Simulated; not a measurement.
The computed numbers are results of HSE06, scalar-relativistic (no spin polarisation) in a plane-wave PAW code at 420 eV, Γ-centred 6×6×6 mesh, 0.05 eV Gaussian smearing. The datasets are the program's generated set soft_2.

A crystal of composition XAs, relaxed at this level of theory, gives this pattern between 10° and 80°.

Cu Kα1 powder pattern (kinematic, no thermal factors).
2θ (°) (relative intensity): 25.76 (43), 29.84 (100), 42.70 (77), 50.54 (23), 52.96 (28), 61.98 (13), 68.26 (10), 70.29 (37), 78.19 (28)

Task: Which lattice and cell does the pattern come from?

Result: Cubic, space group Fm-3m (No. 225), a = 5.984 Å, b = 5.984 Å, c = 5.984 Å, α = 90.00°, β = 90.00°, γ = 90.00°. The line positions fix the lattice at most, not the space group, and lines under 1 % of the strongest aren't listed; this is the group of the computed cell.

A compound XAs has these computed properties.

| Property | Result |
| --- | --- |
| Band gap | zero (metallic) |
| Density of states at the Fermi level | about 0.5 states/(eV·atom) |
| f electrons (orthogonalised atomic orbitals) | X 0.45 |
| Bulk modulus (Birch–Murnaghan) | 109 GPa |
| Pressure derivative B0′ | 4.3 |

Sites: X on 4b, As on 4a.

Task: Which element is X?
A. Ac
B. Th
C. Pa
D. Ra

Result: B. X is Th, so the compound is ThAs.

The start was a prototype's sites filled with these elements; the Crystallography Open Database holds the compound in this structure.

Scalar-relativistic only: spin–orbit splittings of the heavy atoms' levels are missing. The cell is a metal with an odd number of electrons, and spin polarisation wasn't tried. Pressures of hybrids are less tightly converged. For a metal under a hybrid functional this mesh is coarse.

Cost: 5 of the runs behind this (HSE06 single point; inputs of 2 atoms) took 24 s to 2.8 min of wall time each (median 24 s), on 4 threads of Arm Neoverse V1. Launch command: `dft run input.yaml --threads 4 --pin off --max-ram 8192MiB --backend cpu --events-out ev --progress --plain --runs-dir out`. The hosts were shared with other jobs. The program was a development build.
